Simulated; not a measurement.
**Polymorphs of AlVC₄N₄**

Computed with an electronic-structure code, DFT PBE, scalar-relativistic, plane waves, PAW. All cells share a 420 eV cutoff and Γ-centred k meshes spaced at most about 0.3 Å⁻¹ (about 0.25 or finer for metals, 2π included). Spin is collinear in cells that carry moments; the others ran without spin or lost their moments.

Formation energies are uncorrected and refer to the elements' standard structures at the same level (N₂ as a molecule).

These are static total energies at zero pressure. Only the structures computed here compete, so a lower one can exist. No dispersion correction is applied, so the spacing and binding between layers, chains or molecules are poorly described (Cmmm), and this can change margins and order among such cells. Kohn–Sham gaps at this level usually fall short of measured ones. In such compounds of V a zero gap at this level may well be an artefact, since no Hubbard U is applied. The reference form of C is held partly by dispersion forces, which this level lacks. Another magnetic order may lie lower.

Invented guesses were relaxed alike, and ends that match in structure, energy and magnetic state were merged. ΔE counts from the first row. Coordination counts N atoms around Al, C and V (those within 1.25 times the shortest such distance or 1.15 times the sum of covalent radii, 1.27 where that leaves under three; the shortest distance is added where it exceeds 1.18 times the sum of covalent radii). The ends were matched against large subsets of the Crystallography Open Database and the Materials Project, so a missing match doesn't prove that a structure is unreported.

| # | reached from | type and space group | atoms | Å³/atom | coordination | ΔE (meV/atom) | gap on mesh (eV) | moments | in databases |
| --- | --- | --- | --- | --- | --- | --- | --- | --- | --- |
| 1 | two interpenetrating cyanide-bridged diamond nets | P-43m (No. 215) | 10 | 19.4 | Al 4, V 4 from 3.2 Å, C 1 | 0 | 0.12 | none | no match |
| 2 | two interpenetrating cyanide-bridged diamond nets | P-43m (No. 215) | 10 | 20.7 | Al 4 from 3.1 Å, V 4, C 1 | 72 | 0.00 | parallel, 1.8 μB | no match |
| 3 | stacked square cyanide-bridged sheets | Cmmm (No. 65) | 10 | 20.9 | Al 4, V 4 from 3.3 Å, C 1 | 101 | 0.00 | parallel, 2.0 μB | no match |

The lowest: Space group P-43m (No. 215), cubic, a = 5.787 Å. Around Al lie 4 N at 1.84 Å; V has 4 C at 1.99 Å; around C lie 1 N at 1.19 Å and 1 V at 1.99 Å; around N lie 1 C at 1.19 Å and 1 Al at 1.84 Å. Its energy over the elements is +0.173 eV/atom. The separate elements lie lower, so it is unstable against them. An observed structure of this formula, if there is one, may be missing.

```
CELL_PARAMETERS angstrom
5.78742 0.00000 0.00000
0.00000 5.78742 0.00000
0.00000 0.00000 5.78742
ATOMIC_POSITIONS crystal
Al 0.50000 0.50000 0.50000
V 0.00000 0.00000 0.00000
C 0.19808 0.19808 0.19808
C 0.19808 0.80192 0.80192
C 0.80192 0.19808 0.80192
C 0.80192 0.80192 0.19808
N 0.31652 0.31652 0.31652
N 0.31652 0.68348 0.68348
N 0.68348 0.31652 0.68348
N 0.68348 0.68348 0.31652
```

The second: Space group P-43m (No. 215), cubic, a = 5.916 Å. Around Al lie 4 C at 1.96 Å; V is surrounded by 4 N at 1.98 Å; C has 1 N at 1.18 Å and 1 Al at 1.96 Å; N has 1 C at 1.18 Å and 1 V at 1.98 Å. The shortest distance is 1.19 Å (C–N) in the first and 1.18 Å (C–N) in the second. Cells relaxed within their symmetry can be saddle points. Some types were kept out of the candidates beforehand, so the set may lack a known form.
